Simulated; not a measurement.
input.yaml

```yaml
crystal:
  lattice:
    - [2.856675876, 0.0, 0.0]
    - [0.0, 2.856675876, 0.0]
    - [0.0, 0.0, 2.856675876]
  atoms:
    - { symbol: Cd, position: [0.0, 0.0, 0.0] }
hamiltonian:
  xc: blyp
  pseudopotentials:
    kind: paw
    paw:
      Cd: "pseudopotentials/Cd.paw"
basis:
  ecutwfc: 420
  fft_grid_basis: typed
kpoints:
  mp_grid: { grid: [11, 11, 11], shift: [0, 0, 0] }
magnetization:
  spin_polarized: false
scf:
  occupations: { method: fermi_dirac, width: 0.1 }
relax:
  max_steps: 60
  f_tol: 0.01
  cell: {}
```

Terminal output

```
Engine: dft, aarch64-unknown-linux-gnu
Pseudopotentials: kind: paw
Pseudopotential: Cd, paw, valence charge 20, recommended cutoff 420 eV (normal) 
Functional definition: BLYP
  parameter beta = 0.0042
  parameter a = 0.04918
  parameter b = 0.132
  parameter c = 0.2533
  parameter d = 0.349
  exchange = b88_x(beta = beta)
  correlation = lyp_c(a = a, b = b, c = c, d = d)
Crystal: 1 atoms, lattice volume = 23.312 Å³
Basis set: ecut = 420 eV, 461 PW (Γ), exchange–correlation on 40×40×40 points (8 copies of the dense FFT grid, shifted against one another)
Bands: 14, of which v1, the nominal top of the filled ones, is band 10 counted from 1 (9 counted from 0)
Symmetry: 48 space group operations
Space group: Pm-3m (ITA 221), of the structure as read, at distance tolerance 2.9e-5 Å
k-points: 56 of 1331
Non-local potential: Cd, projectors of the file, l = 0: 3, l = 1: 2, l = 2: 2, l = 3: 1
PAW form: soft (Blöchl's): semilocal exchange-correlation on the pseudo side does not see the compensation charge
PAW frozen core: Cd, regenerated for the run's functional, and the local potential with it (the file was generated under x = pbe(κ = 0.804, μ = 0.2195149727645171), c = pbe(β = 0.06672455060314922))
PAW one-centre angular grid: Cd, 590 points (default); XC on 64 Gauss nodes
Initial density: superposition of atomic densities (neutral atoms: chi_scale 0, normalization atom), corrected by the library's trained network
Initial wavefunctions: pseudopotential atomic-orbital guess
Functional: x = b88, c = lyp
SCF iter   1: F=—  HF=-8269.909368 eV  |F-HF|=—  |Δ(HF+E_count)|=         —  Δρ=4.98e-3  dr2=5.37e-3  ethr=1.77e-3  ⟨swp⟩=5.3  Hψ=4015  notcnv=0
SCF iter   2: F=—  HF=-8269.909405 eV  |F-HF|=—  |Δ(HF+E_count)|=   3.70e-5  Δρ=3.33e-3  dr2=3.09e-3  ethr=2.69e-5  ⟨swp⟩=1.0  Hψ=1232  notcnv=0
SCF iter   3: F=—  HF=-8269.909438 eV  |F-HF|=—  |Δ(HF+E_count)|=   3.35e-5  Δρ=1.90e-3  dr2=5.16e-4  ethr=1.55e-5  ⟨swp⟩=2.1  Hψ=1026  notcnv=0
SCF iter   4: F=—  HF=-8269.909339 eV  |F-HF|=—  |Δ(HF+E_count)|=   9.94e-5  Δρ=3.49e-4  dr2=1.29e-5  ethr=2.58e-6  ⟨swp⟩=2.9  Hψ=1573  notcnv=0
SCF iter   5: F=—  HF=-8269.909387 eV  |F-HF|=—  |Δ(HF+E_count)|=   4.78e-5  Δρ=2.35e-5  dr2=1.41e-7  ethr=6.43e-8  ⟨swp⟩=2.0  Hψ=1015  notcnv=0
...
SCF iter   3: F=—  HF=-8270.085240 eV  |F-HF|=—  |Δ(HF+E_count)|=   1.16e-7  Δρ=1.65e-5  dr2=6.35e-8  ethr=1.36e-9  ⟨swp⟩=2.0  Hψ=1247  notcnv=0
SCF iter   4: F=-8270.085240 eV  HF=-8270.085240 eV  |F-HF|=1.41e-9  |Δ(HF+E_count)|=   6.15e-9  Δρ=3.72e-6  dr2=2.55e-9  ethr=3.59e-11  ⟨swp⟩=4.0  Hψ=2291  notcnv=0
SCF 8 converged in 4 iterations: F = -8270.085240 eV  dr2 = 2.55e-9
relax step   8: F+E_penalty+E_count = -8270.08524026 eV  Δ(F+E_penalty+E_count) = +1.459e-6 eV  max|allowed force component| = 0.000e0 eV/Å  Δτ_max = 0.0000 Å  P = +0.009 GPa  Ω = 30.759 Å³  energy of the carried Pulay correction = -1.174e-4 eV  (4 SCF iters, dr2 threshold 1.12e-8 eV, accepted)
iter 1 solved again at ethr=8.49e-10 eV; its pass at ethr=3.10e-3 eV (dr2=1.70e-7 eV) is discarded
SCF iter   1: F=—  HF=-8270.085344 eV  |F-HF|=—  |Δ(HF+E_count)|=         —  Δρ=3.42e-5  dr2=6.76e-8  ethr=8.49e-10  ⟨swp⟩=4.4  Hψ=6642  notcnv=0
SCF iter   2: F=—  HF=-8270.085355 eV  |F-HF|=—  |Δ(HF+E_count)|=   1.04e-5  Δρ=1.43e-5  dr2=1.84e-8  ethr=3.38e-10  ⟨swp⟩=2.0  Hψ=1324  notcnv=0
SCF iter   3: F=—  HF=-8270.085355 eV  |F-HF|=—  |Δ(HF+E_count)|=   3.99e-8  Δρ=5.63e-6  dr2=3.70e-9  ethr=9.22e-11  ⟨swp⟩=2.0  Hψ=1114  notcnv=0
SCF iter   4: F=—  HF=-8270.085355 eV  |F-HF|=—  |Δ(HF+E_count)|=   2.43e-9  Δρ=7.61e-7  dr2=5.38e-11  ethr=1.85e-11  ⟨swp⟩=2.0  Hψ=1281  notcnv=0
SCF iter   5: F=-8270.085355 eV  HF=-8270.085355 eV  |F-HF|=0.00e0  |Δ(HF+E_count)|=  1.82e-10  Δρ=4.67e-8  dr2=1.83e-13  ethr=1.00e-12  ⟨swp⟩=4.9  Hψ=2766  notcnv=0
SCF 9 converged in 5 iterations: F = -8270.085355 eV  dr2 = 1.83e-13
relax step   9: F+E_penalty+E_count = -8270.08535465 eV  Δ(F+E_penalty+E_count) = -1.144e-4 eV  max|allowed force component| = 0.000e0 eV/Å  Δτ_max = 0.0000 Å  P = +0.006 GPa  Ω = 30.759 Å³  stress off target by 5.87e-3 GPa  SCF on the basis re-selected at this cell (its energy is not comparable with the rows above)  (5 SCF iters)
basis re-selected at this cell: Δ(F+E_penalty+E_count) = -1.144e-4 eV, ΔP = -0.003 GPa vs the last step (what re-selecting the basis moved, of the pressure what is left beyond the Pulay correction that the steps carried, after the strain that the cell walked since its last selection, with what the two solves' SCF thresholds leave and, on support functions, any second-order correction that the steps lacked; it is no measure of the basis error at this ecutwfc). This SCF's stress stands 5.87e-3 GPa from its target on what of the cell is left free (relax.cell.stress_tol is 5.00e-2 GPa) and its largest allowed force component is 0.00e0 eV/Å (relax.f_tol is 1.00e-2 eV/Å): within both
SCF converged after 5 iterations
Free energy (F): -8270.085355 eV
Harris-Foulkes:  -8270.085355 eV  (|F-HF|=0.00e0)
Internal energy: -8270.071128 eV  (E = F + TS)
E sigma→0 (E₀):  -8270.078241 eV
Entropy (-TS):   -0.014227 eV (-14.227 meV/atom)
Fermi energy:    9.382031 eV
--- Per-component energies (eV) ---
  E_band       = -490.192618
  E_kinetic    = 505.149152
  E_local      = -3572.812852  (includes V_loc(G=0)·N_el)
  E_nonlocal   = 28.865050
  E_hartree    = 1651.044804
  E_xc         = -174.710842
  E_vxc        = -218.264703  (∫ρ·V_xc dr)
  E_paw        = -4099.763429  (= ΣΔE_a)
  E_vpaw       = -535.218895  (= ΣTr[D̂ρ^β])
  E_aug_tail   = 0.000013  (compensation charges beyond the density's cutoff)
  E_ewald      = -2607.923523
  E_core_change = 0.080499  (= ΣΔE_core)
  E_smearing   = -0.014227  (= −TS)
  E_closure    = 0.000000  (closes the sum)
  Σ components = -8270.085355   (vs F -8270.085355, Δ=0.00e0)
--- Forces (eV/Å), atoms counted from 1 ---
  atom   1  Cd    -0.00000000    -0.00000000    -0.00000000
  max |Σ_I F_I| component: 5.96e-32 eV/Å
--- Stress (GPa, compression-positive) ---
        0.005874      -0.000000       0.000000
       -0.000000       0.005874       0.000000
        0.000000       0.000000       0.005874
  P = ⅓ Tr σ = 0.0059 GPa (0.059 kbar)
--- Relaxed structure (7 steps of the walk, 7 accepted, 2 SCFs on fresh bases) ---
  F+E_penalty+E_count = -8270.08535465 eV   max|allowed force component| = 0.000e0 eV/Å   (the final SCF, on the basis selected at the relaxed cell)
  cell:  # Å, volume = 30.7592 Å³
    - [3.133226681345257, -6.259272319258516e-34, -2.728400754548584e-34]
    - [4.012354050806741e-34, 3.133226681345257, -1.2839532962581572e-34]
    - [2.407412430484045e-34, -1.2839532962581572e-34, 3.133226681345257]
  atoms:
    - { symbol: Cd, position: [0.0, 0.0, 0.0] }
```

Timing: the BLYP relaxation behind this took 4 s of wall time on 2 threads (processor not recorded). The program was a development build.
